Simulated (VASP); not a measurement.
# Settings for C: phonon-limited transport

C, Fd-3m (no. 227), 2 atoms in the cell. PBEsol, Boltzmann transport, phonon-limited lifetimes; PAW potentials C (PBE set). VASP 6.6.1.

Wanted: electron mobility at 300 K within 10 %; hole mobility at 300 K within 10 %.

The series start from TRANSPORT_NEDOS: 501; ELPH_NBANDS: 8 empty; Cutoff of the last step (eV), with NGX, NGY, NGZ typed as the potential's grid: 520; performance: defaults; Supercell: 3x3x3; Dense mesh (KPOINTS_ELPH): 18x18x18. Each series keeps the choices made before it, and each single choice may use up half of a tolerance.

## TRANSPORT_NEDOS

| TRANSPORT_NEDOS | Electron mobility at 300 K (cm^2/(V s)) | Hole mobility at 300 K (cm^2/(V s)) | Time of the last step (s) |
|---|---|---|---|
| 51 | 2403 | 2825 | 10 |
| 101 | 2147 | 2825 | 12 |
| 501 | 2027 | 2885 | 23 |
| 2001 (reference) | 2018 | 2794 | 25 |

Chosen: 501, the loosest value from which every tighter one stays within half of the tolerance.

## ELPH_NBANDS

| ELPH_NBANDS | Electron mobility at 300 K (cm^2/(V s)) | Hole mobility at 300 K (cm^2/(V s)) | Time of the last step (s) |
|---|---|---|---|
| 2 empty | 2027 | 2833 | 24 |
| 4 empty | 2027 | 2900 | 21 |
| 8 empty | 2027 | 2885 | 23 |
| 16 empty (reference) | 2027 | 2763 | 28 |

Chosen: 2 empty.

## Cutoff of the last step (eV), with NGX, NGY, NGZ typed as the potential's grid

| Cutoff of the last step (eV), with NGX, NGY, NGZ typed as the potential's grid | Electron mobility at 300 K (cm^2/(V s)) | Hole mobility at 300 K (cm^2/(V s)) | Time of the last step (s) |
|---|---|---|---|
| 280 | 2595 | 2793 | 16 |
| 340 | 1828 | 2942 | 20 |
| 400 | 2019 | 2920 | 19 |
| 520 (reference) | 2027 | 2833 | 24 |

Chosen: 400.

## Dense mesh (KPOINTS_ELPH)

| Dense mesh (KPOINTS_ELPH) | Electron mobility at 300 K (cm^2/(V s)) | Hole mobility at 300 K (cm^2/(V s)) | Time of the last step (s) |
|---|---|---|---|
| 11x11x11 | 156.4 | 205.1 | 7.3 |
| 14x14x14 | 715.1 | 624.9 | 10 |
| 18x18x18 | 2019 | 2920 | 19 |
| 24x24x24 | 1852 | 3307 | 28 |
| 31x31x31 | 2224 | 2998 | 57 |
| 39x39x39 | 2125 | 2577 | 92 |
| 47x47x47 (reference) | 1948 | 2392 | 175 |

Chosen: 47x47x47; the next looser run is off by more than half of the tolerance, so convergence isn't shown beyond this value.

## All choices together

| Input | Electron mobility at 300 K (cm^2/(V s)) | Hole mobility at 300 K (cm^2/(V s)) | Time of the last step (s) |
|---|---|---|---|
| ELPH_MODE alone, no KPOINTS_ELPH, which lands at 6e+17 electrons and 2e+16 holes per cm3 (naive) | 3687 | 52.64 | 4.0 |
| chosen settings | 1948 | 2392 | 175 |
| reference settings throughout | 1935 | 2292 | 495 |

The chosen settings stay within the tolerance of the reference run, but the reference itself isn't shown to be converged in: Dense mesh (KPOINTS_ELPH).

## The input

INCAR.step1:
```
SYSTEM = C
ALGO     = Normal         ! electronic algorithm
EDIFF    = 1E-8           ! SCF threshold, eV
EDIFFG   = -0.001         ! ionic threshold
EFERMI   = MIDGAP       
ENCUT    = 520            ! plane-wave cutoff, eV
GGA      = PS             ! functional
IBRION   = 2              ! ionic algorithm
ISIF     = 3              ! what is computed and relaxed
ISMEAR   = 0              ! smearing method
LASPH    = .True.         ! aspherical terms in the spheres
LCHARG   = .False.        ! write CHGCAR
LREAL    = .False.        ! projectors in reciprocal space
LWAVE    = .False.        ! write WAVECAR
NELM     = 100            ! most SCF steps
NSW      = 60             ! ionic steps
PREC     = Accurate       ! precision mode
SIGMA    = 0.01           ! smearing width, eV
```

INCAR.step2:
```
SYSTEM = C
ALGO     = Normal         ! electronic algorithm
EDIFF    = 1E-7           ! SCF threshold, eV
EFERMI   = MIDGAP       
ELPH_POT_GENERATE= .True.       
ELPH_POT_LATTICE= 0.0000000000 1.7783250637 1.7783250637 1.7783250637 0.0000000000 1.7783250637 1.7783250637 1.7783250637 0.0000000000
ENCUT    = 520            ! plane-wave cutoff, eV
GGA      = PS             ! functional
IBRION   = 6              ! ionic algorithm
ISMEAR   = 0              ! smearing method
KPAR     = 2            
LASPH    = .True.         ! aspherical terms in the spheres
LCHARG   = .False.        ! write CHGCAR
LREAL    = .False.        ! projectors in reciprocal space
LWAVE    = .False.        ! write WAVECAR
NELM     = 100            ! most SCF steps
NFREE    = 2            
NSW      = 1              ! ionic steps
POTIM    = 0.015          ! step
PREC     = Accurate       ! precision mode
SIGMA    = 0.01           ! smearing width, eV
```

INCAR.step3:
```
SYSTEM = C
ALGO     = Normal         ! electronic algorithm
EDIFF    = 1E-8           ! SCF threshold, eV
EFERMI   = MIDGAP       
ELPH_FERMI_NEDOS= 2001         
ELPH_ISMEAR= -24          
ELPH_MODE= TRANSPORT    
ELPH_NBANDS= 6            
ELPH_SCATTERING_APPROX= SERTA        
ELPH_SELFEN_CARRIER_DEN= -1e17 1e17   
ELPH_SELFEN_TEMPS= 200 300 400  
ENCUT    = 400            ! plane-wave cutoff, eV
GGA      = PS             ! functional
ISMEAR   = 0              ! smearing method
KPAR     = 8            
LASPH    = .True.         ! aspherical terms in the spheres
LCHARG   = .False.        ! write CHGCAR
LREAL    = .False.        ! projectors in reciprocal space
LWAVE    = .False.        ! write WAVECAR
NELM     = 100            ! most SCF steps
NGX      = 20           
NGY      = 20           
NGZ      = 20           
PREC     = Accurate       ! precision mode
SIGMA    = 0.01           ! smearing width, eV
TRANSPORT_NEDOS= 501           
```

KPOINTS.step1:
```
k-points
0
Gamma
  14 14 14
```

KPOINTS.step2:
```
Automatic mesh
0
Gamma
  2 2 2
  0 0 0
```

KPOINTS.step3:
```
k-points
0
Gamma
  9 9 9
```

KPOINTS_ELPH:
```
Automatic mesh
0
Gamma
  47 47 47
  0 0 0
```

POSCAR.step1:
```
C
1.0
    0.0000000000      1.7833700000      1.7833700000
    1.7833700000      0.0000000000      1.7833700000
    1.7833700000      1.7833700000      0.0000000000
C
2
Direct
    0.7500000000      0.7500000000      0.7500000000
    0.5000000000      0.5000000000      0.5000000000
```

POSCAR.step2:
```
C
 1.0000000000000000
     0.0000000000000000    5.3349751911152472    5.3349751911152472
     5.3349751911152472    0.0000000000000000    5.3349751911152472
     5.3349751911152472    5.3349751911152472    0.0000000000000000
 C
  54
Direct
  0.2500000000000000  0.2500000000000000  0.2500000000000000
  0.2500000000000001  0.2500000000000001  0.5833333333333333
  0.2500000000000001  0.2500000000000001  0.9166666666666665
  0.2500000000000001  0.5833333333333335  0.2499999999999999
  0.2500000000000001  0.5833333333333334  0.5833333333333331
  0.2500000000000001  0.5833333333333335  0.9166666666666665
  0.2500000000000000  0.9166666666666665  0.2500000000000001
  0.2500000000000001  0.9166666666666669  0.5833333333333331
  0.2499999999999999  0.9166666666666666  0.9166666666666666
  0.5833333333333335  0.2500000000000001  0.2499999999999999
  0.5833333333333334  0.2500000000000001  0.5833333333333331
  0.5833333333333335  0.2500000000000001  0.9166666666666665
  0.5833333333333333  0.5833333333333333  0.2500000000000001
  0.5833333333333333  0.5833333333333333  0.5833333333333333
  0.5833333333333333  0.5833333333333333  0.9166666666666666
  0.5833333333333336  0.9166666666666666  0.2499999999999999
  0.5833333333333333  0.9166666666666666  0.5833333333333333
  0.5833333333333333  0.9166666666666666  0.9166666666666666
  0.9166666666666665  0.2499999999999999  0.2500000000000001
  0.9166666666666669  0.2500000000000001  0.5833333333333331
  0.9166666666666666  0.2499999999999999  0.9166666666666666
  0.9166666666666666  0.5833333333333336  0.2499999999999999
  0.9166666666666666  0.5833333333333333  0.5833333333333333
  0.9166666666666666  0.5833333333333333  0.9166666666666666
  0.9166666666666666  0.9166666666666666  0.2499999999999999
  0.9166666666666666  0.9166666666666666  0.5833333333333333
  0.9166666666666666  0.9166666666666666  0.9166666666666666
  0.1666666666666667  0.1666666666666667  0.1666666666666667
  0.1666666666666667  0.1666666666666667  0.4999999999999999
  0.1666666666666667  0.1666666666666667  0.8333333333333333
  0.1666666666666667  0.4999999999999999  0.1666666666666667
  0.1666666666666666  0.4999999999999999  0.4999999999999999
  0.1666666666666665  0.4999999999999999  0.8333333333333335
  0.1666666666666666  0.8333333333333331  0.1666666666666668
  0.1666666666666666  0.8333333333333335  0.4999999999999999
  0.1666666666666669  0.8333333333333335  0.8333333333333331
  0.4999999999999999  0.1666666666666667  0.1666666666666667
  0.4999999999999999  0.1666666666666666  0.4999999999999999
  0.4999999999999999  0.1666666666666665  0.8333333333333335
  0.4999999999999999  0.4999999999999999  0.1666666666666666
  0.4999999999999999  0.4999999999999999  0.4999999999999999
  0.4999999999999999  0.4999999999999999  0.8333333333333335
  0.4999999999999999  0.8333333333333335  0.1666666666666666
  0.5000000000000000  0.8333333333333335  0.4999999999999998
  0.5000000000000002  0.8333333333333335  0.8333333333333331
  0.8333333333333333  0.1666666666666667  0.1666666666666667
  0.8333333333333335  0.1666666666666665  0.5000000000000000
  0.8333333333333335  0.1666666666666669  0.8333333333333331
  0.8333333333333335  0.4999999999999999  0.1666666666666666
  0.8333333333333335  0.5000000000000000  0.4999999999999998
  0.8333333333333335  0.5000000000000002  0.8333333333333331
  0.8333333333333333  0.8333333333333333  0.1666666666666667
  0.8333333333333333  0.8333333333333333  0.5000000000000001
  0.8333333333333333  0.8333333333333333  0.8333333333333333
```

Commands (each step's output is kept before the next begins):
```
cat potpaw_PBE.64/C/POTCAR > POTCAR
cp INCAR.step1 INCAR
cp KPOINTS.step1 KPOINTS
cp POSCAR.step1 POSCAR
mpirun -np 8 vasp_std > vasp.out
cp CONTCAR POSCAR
cp INCAR.step2 INCAR
cp KPOINTS.step2 KPOINTS
cp POSCAR.step2 POSCAR
mpirun -np 8 vasp_std > vasp.out
cp CONTCAR_ELPH POSCAR
cp INCAR.step3 INCAR
cp KPOINTS.step3 KPOINTS
mpirun -np 8 vasp_std > vasp.out
```

Limits: The supercell of the potential isn't shown to be converged; mobilities hold at a net 1e+17 electrons or 1e+17 holes per cm3, the lowest densities typed; scattering by impurities isn't included.

The chosen input took VASP 6.6.1 563 s on 8 cores (Intel Xeon 6975P-C (Granite Rapids)), a shared host.

## An input that fails: matrix elements skipped

It runs to its end, but against the unchanged starting input it is off by 312 % in the electron mobility at 300 K, 89 % in the hole mobility at 300 K.

Changes against the starting input:
```
(step 3)
+ ELPH_SELFEN_G_SKIP = True
```
